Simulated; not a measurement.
# Monolayer V2NO2 (M2XT2-fcc type, a generated structure): relaxation and tunnelling images

The task: relax monolayer V2NO2 (M2XT2-fcc type, a generated structure) and compute the vacuum tail of its states by energy, as an STM tip samples it.

Computed with an electronic-structure code (DFT PBE+D3(BJ), scalar-relativistic, plane waves, PAW, unless a step's input says otherwise).

## (1) The starting structure

Symmetry: P-3m1, No. 164, trigonal system. Conventional cell: a = 2.964 Å, b = 2.964 Å, c = 24.712 Å, α = 90.00°, β = 90.00°, γ = 120.00°. Around V (site symmetry 3m) lie 3 O at 2.07 Å and 3 N at 2.09 Å. N (site symmetry -3m) has 6 V at 2.09 Å as nearest neighbours. Around O (site symmetry 3m) lie 3 V at 2.07 Å.

As a file:

```cif
data_structure
_symmetry_space_group_name_H-M 'P 1'
_symmetry_Int_Tables_number 1
_cell_length_a 2.9635
_cell_length_b 2.9635
_cell_length_c 24.7116
_cell_angle_alpha 90.000
_cell_angle_beta 90.000
_cell_angle_gamma 120.000
_cell_volume 187.95
loop_
_atom_site_label
_atom_site_type_symbol
_atom_site_fract_x
_atom_site_fract_y
_atom_site_fract_z
_atom_site_occupancy
V1 V 0.33333 0.66667 0.54836 1
V2 V 0.66667 0.33333 0.45164 1
N1 N 0.00000 0.00000 0.50000 1
O1 O 0.66667 0.33333 0.59533 1
O2 O 0.33333 0.66667 0.40467 1
```

Free-standing sheet.

## (2) Relaxing the sheet and its cell in the plane

Input file input.yaml:

```yaml
crystal:
  lattice:
    - [2.96354, 0.0, 0.0]
    - [-1.48177, 2.56650093, 0.0]
    - [0.0, 0.0, 24.7116086557]
  atoms:
    - { symbol: V, position: [0.33333333, 0.66666667, 0.5483581944], spin: 2.0 }
    - { symbol: V, position: [0.66666667, 0.33333333, 0.4516418056], spin: 2.0 }
    - { symbol: "N", position: [0.0, 0.0, 0.5] }
    - { symbol: O, position: [0.66666667, 0.33333333, 0.5953318888] }
    - { symbol: O, position: [0.33333333, 0.66666667, 0.4046681112] }
basis:
  ecutwfc: 420
  fft_grid_basis: typed
kpoints:
  mp_grid: { grid: [15, 15, 1] }
hamiltonian:
  xc: pbe
  dispersion: d3bj
scf:
  occupations: { method: gaussian, width: 0.05 }
output:
  forces: true
  eigenvalues: true
  populations: true
  stress: true
efield:
  axis: 3
  dipole_correction: true
  ramp_width: 0.04
magnetization:
  spin_polarized: true
relax:
  adjacent_minimum: "off"
  f_tol: 0.02
  max_steps: 60
  cell: { fix: [c, alpha, beta], stress_tol: 0.05 }
```

Launch:

```sh
> dft run input.yaml --threads 1 --pin off --max-ram 2211MiB --backend cpu --events-out ev --progress --plain --runs-dir out
```

The program printed:

```text
Warning: RAYON_NUM_THREADS=1 ignored (pool sized by the plan → 1); use --threads N
Engine: dft, aarch64-unknown-linux-gnu
Pseudopotentials: kind: paw
Pseudopotential: V, paw, valence charge 13, recommended cutoff 420 eV (normal), V.paw
Pseudopotential: N, paw, valence charge 5, recommended cutoff 420 eV (normal), N.paw
Pseudopotential: O, paw, valence charge 6, recommended cutoff 420 eV (normal), O.paw
Functional definition: PBE
  parameter kappa = 0.804
  parameter beta = 0.06672455060314922
  exchange = pbe_x(kappa = kappa, mu = beta*pi^2/3)
  correlation = pbe_c(beta = beta)
Crystal: 5 atoms, lattice volume = 187.955 Å³
Basis set: ecut = 420 eV, 3599 PW (Γ), exchange–correlation on 40×40×360 points (8 copies of the dense FFT grid, shifted against one another)
Bands: 29, of which v1, the nominal top of the filled ones, is band 22 counted from 1 (21 counted from 0)
Symmetry: 6 space group operations
k-points: 27 of 225 (time reversal used)
Non-local potential: V, projectors of the file, l = 0: 3, l = 1: 2, l = 2: 3, l = 3: 1
Non-local potential: N, projectors of the file, l = 0: 2, l = 1: 2, l = 2: 1
Non-local potential: O, projectors of the file, l = 0: 2, l = 1: 2, l = 2: 1
PAW form: soft (Blöchl's): semilocal exchange-correlation on the pseudo side does not see the compensation charge
PAW one-centre angular grid: V, 590 points (default); XC on 64 Gauss nodes
PAW one-centre angular grid: N, 110 points (default); XC on 64 Gauss nodes
PAW one-centre angular grid: O, 110 points (default); XC on 64 Gauss nodes
Initial density: superposition of atomic densities (neutral atoms: chi_scale 0, normalization atom)
Starting moments: Σ|m| = 4 μB on 2 of 5 sites
Initial wavefunctions: pseudopotential atomic-orbital guess
Functional: x = pbe(κ = 0.804, μ = 0.2195149727645171), c = pbe(β = 0.06672455060314922)
SCF iter   1: F=—  HF=-7352.914231 eV  |F-HF|=—  |Δ(HF+E_count)|=         —  Δρ=6.76e-2 (↑6.76e-2 ↓4.54e-2)  dr2=2.43e1  dr2_m=9.90e-1  M=2.263 μB ∫|m|=2.557 μB  β_m=0.69  ethr=3.10e-3  p=-0.000 e·Å  D=-1.30e-17 V/Å  ΔV_dip=0.00 eV  dr2_dipole=3.16e-8  V_vac-E_F(+/−)=8.11/8.11 eV  ⟨swp⟩=9.8  Hψ=8272  notcnv=0
Mixer restart at iter 1: flushing history
efield: sawtooth ramp at fractional position 0.9800 (placed from the atoms, in the widest stretch of the axis that holds none; the zero of the levels goes with the place), width 0.0400; the density the first Hamiltonian is built on has a dipole p = -0.000 e·Å; the dipole correction subtracts the counter field D = -1.30e-17 V/Å, which shifts the + side's vacuum level by +0.00 eV against the − side's; the planar-averaged density in the ramp window peaks in size at 1.1e-6 e/Å³
preconditioner: auto → LDOS  [metal: Δε(μ)=0.008 eV  Ē_g=10.457 eV  σ=0.050 eV  W_gap=0.09  n_scr=16 (ndim 8)  ℏωp=14.1 eV  f_vac=0.691  D(μ)=5.89/eV (n_scr^D=18)]
spin=Collinear: LDOS preconditioning applied to the charge; magnetization (m = ρ↑ − ρ↓) channel mixes plain (no charge-response kernel on spin).
SCF iter   2: F=—  HF=-7349.833233 eV  |F-HF|=—  |Δ(HF+E_count)|=    3.08e0  Δρ=4.00e-2 (↑4.00e-2 ↓3.20e-2)  dr2=1.17e1  dr2_m=9.62e-2  M=2.188 μB ∫|m|=2.489 μB  β_m=0.30  ethr=3.10e-3  p=-0.000 e·Å  D=-6.28e-6 V/Å  ΔV_dip=0.00 eV  dr2_dipole=1.15e-7  V_vac-E_F(+/−)=7.64/7.64 eV  ⟨swp⟩=2.4  Hψ=2919  notcnv=0  defer=85  κ⁻¹=1.0e0(r=1)
SCF iter   3: F=—  HF=-7347.230277 eV  |F-HF|=—  |Δ(HF+E_count)|=    2.60e0  Δρ=1.64e-2 (↑1.61e-2 ↓1.64e-2)  dr2=2.29e-1  dr2_m=3.03e-1  M=1.854 μB ∫|m|=2.173 μB  β_m=1.00  ethr=3.10e-3  p=-0.000 e·Å  D=-4.28e-5 V/Å  ΔV_dip=0.00 eV  dr2_dipole=1.14e-6  V_vac-E_F(+/−)=7.10/7.10 eV  ⟨swp⟩=3.4  Hψ=4158  notcnv=0  defer=79  κ⁻¹=8.9e-3(r=2)
SCF iter   4: F=—  HF=-7348.199043 eV  |F-HF|=—  |Δ(HF+E_count)|=         —  Δρ=2.85e-2 (↑2.85e-2 ↓2.08e-2)  dr2=2.21e-1  dr2_m=1.02e0  M=0.183 μB ∫|m|=0.352 μB  β_m=1.00  ethr=5.32e-4  p=-0.000 e·Å  D=-2.75e-5 V/Å  ΔV_dip=0.00 eV  dr2_dipole=6.69e-8  V_vac-E_F(+/−)=7.34/7.34 eV  ⟨swp⟩=3.1  Hψ=3486  notcnv=0  defer=82  κ⁻¹=8.9e-3(r=2)
[... 49 lines left out ...]
[... 62 lines left out ...]
relax step   5: F+E_penalty+E_count = -7348.49424280 eV  Δ(F+E_penalty+E_count) = -1.510e-3 eV  max|allowed force component| = 6.329e-2 eV/Å  Δτ_max = 0.0082 Å  P = +0.048 GPa  Ω = 179.354 Å³  energy of the carried Pulay correction = +1.053e-2 eV  fix = [c, alpha, beta]  reactions: c +0.037 GPa  (8 SCF iters, dr2 threshold 5.00e-7 eV, accepted)
[... 73 lines left out ...]
relax step   9: F+E_penalty+E_count = -7348.48670530 eV  Δ(F+E_penalty+E_count) = +2.771e-4 eV  max|allowed force component| = 6.010e-4 eV/Å  Δτ_max = 0.0000 Å  P = -0.004 GPa  Ω = 179.421 Å³  fix = [c, alpha, beta]  reactions: c -0.005 GPa  stress off target by 3.13e-3 GPa on what of the cell is left free  SCF on the basis re-selected at this cell (its energy is not comparable with the rows above)  (11 SCF iters)
[... 1 line left out ...]
SCF converged after 11 iterations
Stability not checked: this state was not tested for a lower state beside it, because the mixer in use, unlike msr1, does not test its closes by its own steps (another_mixer; see scf.mixing.algorithm and scf.lower_state_search)
Magnetization: 0.0000 μB (21.5000 up, 21.5000 down)
Absolute magnetization: 1.9895 μB (∫|ρ↑−ρ↓|, with the PAW one-centre terms)
Spin contamination: 0.7158 ħ² per cell (⟨S²⟩ above its minimum at these occupations)
Per-site moments (μB) at R_I (Å): [(-0.7251217116448859, 0.7980498829336284), (0.725124361943532, 0.7980500732134731), (6.535029815827293e-8, 0.8477278125330677), (-0.0102569082227179, 0.7980498829336284), (0.010257127588464487, 0.7980500732134731)]
Free energy (F): -7348.486705 eV
Harris-Foulkes:  -7348.486705 eV  (|F-HF|=7.28e-12)
Internal energy: -7348.482455 eV  (E = F + TS)
E sigma→0 (E₀):  -7348.484580 eV
Entropy (-TS):   -0.004251 eV (-0.850 meV/atom)
Fermi energy:    -0.850184 eV
Dipole field:    D = 0.000002 V/Å  (p = 0.000002 e·Å, saw-weighted, corrected)
Work function:   Φ+ = 6.0921 eV   Φ− = 6.0922 eV
Levels:          The Fermi level and band energies are counted from a zero that moves with the ramp; work functions are not
--- Per-component energies (eV) ---
  E_band       = -975.955652
  E_kinetic    = 1155.137795
  E_local      = -61080.606281  (includes V_loc(G=0)·N_el)
  E_nonlocal   = 45.399652
  E_hartree    = 29990.687109
  E_xc         = -469.638675
  E_vxc        = -596.971378  (∫ρ·V_xc dr)
  E_paw        = -2665.518678  (= ΣΔE_a)
  E_vpaw       = -480.295210  (= ΣTr[D̂ρ^β])
  E_aug_tail   = 0.005516  (compensation charges beyond the density's cutoff)
  E_efield     = 0.000000  (sawtooth field / dipole correction)
  E_vefield    = 0.000000  (∫n·V_field dr)
  E_ewald      = 25677.231801
  E_disp       = -1.180695  (pairwise vdW)
  E_smearing   = -0.004251  (= −TS)
  E_closure    = 0.000000  (closes the sum)
  Σ components = -7348.486705   (vs F -7348.486705, Δ=0.00e0)
--- Forces (eV/Å), atoms counted from 1 ---
  atom   1  V      0.00000000    -0.00000000    -0.00000595
  atom   2  V     -0.00000000     0.00000000     0.00000655
  atom   3  N      0.00000000     0.00000000    -0.00001879
  atom   4  O      0.00000000    -0.00000000    -0.00058356
  atom   5  O      0.00000000     0.00000000     0.00060083
  max |Σ_I F_I| component: 9.15e-7 eV/Å
--- Stress (GPa, compression-positive) ---
       -0.003128       0.000000       0.000000
       -0.000000      -0.003128       0.000000
        0.000000       0.000000      -0.005319
  P = ⅓ Tr σ = -0.0039 GPa (-0.039 kbar)
--- Band table (eV; the first three rows and the last of 54) ---
[... 4 lines left out ...]
--- Relaxed structure (7 steps of the walk, 7 accepted, 2 SCFs on fresh bases) ---
  F+E_penalty+E_count = -7348.48670530 eV   max|allowed force component| = 6.010e-4 eV/Å   (the final SCF, on the basis selected at the relaxed cell)
  cell:  # Å, volume = 179.4212 Å³
    - [2.89548326152324, -2.5186053719514926e-18, -2.9756354743600095e-81]
    - [-1.44774163076162, 2.5075620607117473, 1.3578924296026009e-81]
    - [-2.481246727719444e-80, -1.2509885817066827e-81, 24.7116086557]
  atoms:
    - { symbol: V, position: [0.33333333333333337, 0.6666666666666667, 0.5483713164617877] }
    - { symbol: V, position: [0.6666666666666667, 0.33333333333333337, 0.45162868357711866] }
    - { symbol: N, position: [1.1419888169834505e-23, -1.5273283648835787e-33, 0.5000000370068953] }
    - { symbol: O, position: [0.6666666666666667, 0.33333333333333337, 0.587778724088535] }
    - { symbol: O, position: [0.33333333333333337, 0.6666666666666667, 0.4122212388656631] }
--- Löwdin populations: 5 sites ---
  site symbol       q [e]    m [muB]
     0      V     11.8786    -0.9641
     1      V     11.8786     0.9641
     2      N      5.8481     0.0000
     3      O      6.6082    -0.0090
     4      O      6.6082     0.0090
  spilling = 0.004148 (of n_electrons = 43.000000)
```

Wall time 7.3 min (1 thread of Arm Neoverse V2, shared host); peak memory 0.62 GiB.

Relaxation path:

| step | E - E(step 1) (eV/cell) | largest force component (eV/Å) |
| --- | --- | --- |
| 1 | 0.0000 | 2.8380 |
| 2 | -0.6555 | 0.8994 |
| 3 | -0.7590 | 0.2262 |
| 4 | -0.7672 | 0.1662 |
| 5 | -0.7687 | 0.0633 |
| 6 | -0.7688 | 0.0027 |
| 7 | -0.7612 | 0.0030 |
| 8 | -0.7615 | 0.0006 |
| 9 | -0.7612 | 0.0006 |

Step 1 is the start. Steps 7, 9 each repeat the geometry before them on a plane-wave basis chosen anew, so the energy can jump there without any move.

|  | before | after | change |
| --- | --- | --- | --- |
| a (Å) | 2.964 | 2.895 | -2.3 % |
| b (Å) | 2.964 | 2.895 | -2.3 % |
| γ (°) | 120.00 | 120.00 | +0.0 % |
| thickness between outer atoms (Å) | 4.712 | 4.338 | -7.9 % |

A dipole layer in the vacuum cancels the field that periodic copies would set up if the slab's two faces differ.

This gives work function 6.09 eV.

## (3) The cell for the images

Clean surface before relaxation. Layers, bottom to top:

```csv
plane,atoms per cell,height over the lowest (Å)
1,O,0.00
2,V,0.97
3,N,2.17
4,V,3.36
5,O,4.34
```

(Part 1 of 3 ends here.)
